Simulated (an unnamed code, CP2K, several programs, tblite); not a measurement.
Energy against volume for an ordered 4-atom cell of NaTlTe2 on the zincblende lattice (R3m), at fixed shape and fractional coordinates, computed by several methods (PBE and r2SCAN, where shown, with plane waves in the unnamed code); the cell shown is that of r2SCAN. With free coordinates or axes held, a curve is too stiff, and on another method's shape its minimum isn't the method's own volume. The symmetry is R3m (No. 160, trigonal); conventional cell a = 4.781 Å, c = 24.569 Å, 40.53 Å³ an atom. Na is surrounded by 4 Te at 2.95–3.19 Å; Tl is surrounded by 4 Te at 2.73–3.03 Å; Te is surrounded by 1 Tl at 2.73 Å and 3 Na at 2.95 Å; Te is surrounded by 3 Tl at 3.03 Å and 1 Na at 3.19 Å. (Calculated; spin-unpolarised; the phase may be known or hypothetical.) Energies count from each curve's lowest point; fits are third-order Birch-Murnaghan.

```cif
data_structure
_symmetry_space_group_name_H-M 'P 1'
_symmetry_Int_Tables_number 1
_cell_length_a 8.6422
_cell_length_b 8.6422
_cell_length_c 8.6422
_cell_angle_alpha 32.117
_cell_angle_beta 32.117
_cell_angle_gamma 32.117
_cell_volume 162.13
loop_
_atom_site_label
_atom_site_type_symbol
_atom_site_fract_x
_atom_site_fract_y
_atom_site_fract_z
_atom_site_occupancy
Na1 Na 0.00459 0.00459 0.00459 1
Tl1 Tl 0.49096 0.49096 0.49096 1
Te1 Te 0.37972 0.37972 0.37972 1
Te2 Te 0.87473 0.87473 0.87473 1
```

PBE/DZVP (CP2K), on the shape of the cell shown:
```csv
V (Å³/atom),E (meV/atom)
35.668,92.89
38.099,27.86
40.531,7.01
42.963,0.00
45.395,9.63
```
The points scatter about a smooth fit, so no fit is quoted.

PBE, on the shape of its own relaxed cell:
```tsv
V (Å³/atom)	E (meV/atom)
39.594	10.77
40.858	2.47
42.122	0.00
43.385	2.39
44.649	8.84
```
V₀ = 42.09 Å³ an atom and B₀ = 21 GPa.

Task: GFN1-xTB (tblite), on the shape of the cell shown, as a cluster of 48 atoms at the zone centre, gives
```tsv
V (Å³/atom)	E (meV/atom)
35.668	116.18
38.099	36.53
40.531	1.92
42.963	0.00
45.395	23.98
```
What equilibrium volume and bulk modulus follow?

Result: V₀ = 41.85 Å³ an atom and B₀ = 32 GPa.

light PBE (260 eV, its own mesh), on the shape of the cell shown:

| V (Å³/atom) | E (meV/atom) |
| --- | --- |
| 37.289 | 114.48 |
| 38.910 | 38.83 |
| 40.531 | 34.71 |
| 42.153 | 24.19 |
| 43.774 | 0.00 |
| 45.395 | 19.67 |

The points scatter about a smooth fit, as a low cutoff and a light mesh can make them, so no fit is quoted.

PBE/SZV (CP2K), on the shape of the cell shown:
```csv
V (Å³/atom),E (meV/atom)
35.668,141.80
38.099,55.62
40.531,18.59
42.963,0.00
45.395,1.27
```
The points scatter about a smooth fit, so no fit is quoted.

Wall times: PBE single point in the unnamed code (11 runs, 4 atoms), 0.66 to 6 s each on 2 threads. They ran on Arm Neoverse V2. The hosts were shared with other jobs. The unnamed code was a development build.
